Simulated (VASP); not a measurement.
Runs of VASP 6.6.1 on SrFeO3. The structure is cubic, space group Pm-3m (No. 221). Conventional cell: a = 3.773 Å, b = 3.773 Å, c = 3.773 Å, α = 90.00°, β = 90.00°, γ = 90.00°. Fe (site symmetry m-3m) has 6 O at 1.89 Å as nearest neighbours. O (site symmetry 4/mmm) has 2 Fe at 1.89 Å as nearest neighbours. Sr (site symmetry m-3m) is surrounded by 12 O at 2.67 Å. The cell was built by a generator and needn't be a form met in nature.

```csv
task,cell,k mesh,cutoff (eV),smearing,gap on the mesh (eV),pressure (GPa),moment (μB),relaxed volume (Å³/atom)
single point,"Pm-3m, 10.74 Å³/atom",6 × 6 × 6,520,fermi-dirac 0.0196 eV,none,(b),(c),-
single point,"Pm-3m, 10.74 Å³/atom",6 × 6 × 6,520,methfessel-paxton 0.01 eV,none,1.4,3.02,-
single point,"Pm-3m, 10.76 Å³/atom",5 × 5 × 5,520,fermi-dirac 0.0196 eV,none,(a),3.09,-
relaxation of cell and atoms,relaxed,5 × 5 × 5,600,fermi-dirac 0.0196 eV,none,-0.1,3.09,10.83
relaxation of cell and atoms,relaxed,6 × 6 × 6,600,fermi-dirac 0.0196 eV,none,0.0,3.04,10.80
```

Alike in all rows: level PBEsol; potentials or basis VASP PAW PBE potentials, release 64 (Fe, O, Sr_sv); spin collinear, typed start.

Problem. Estimate the missing entries.

Solution. (a) 1.3; (b) 1.2; (c) 3.01.

Caveats: the PAW data sets were made with another functional, which shifts forces and pressure a little; a cell with one magnetic atom can't hold antiferromagnetic order, which such compounds often take; semilocal functionals often make such compounds metallic where correlation or magnetic order opens a gap, which also shifts bond lengths.

A k mesh can miss the band edges, and the runs leave out spin-orbit coupling on Sr.

A gap of «none» marks a metal or a gap under the smearing width.

Wall time of the runs with 5 atoms in the input: PBEsol single point (3 runs), 63 s to 1.8 min each; PBEsol cell relaxation (2 runs), 4 to 4.6 min each. They ran on one MPI rank of AMD EPYC 7R43 (Zen 3). Launch command: `mpirun -np 1 vasp_std > vasp.out`. This isn't a like-for-like benchmark. The hosts were shared, so the times are rough.
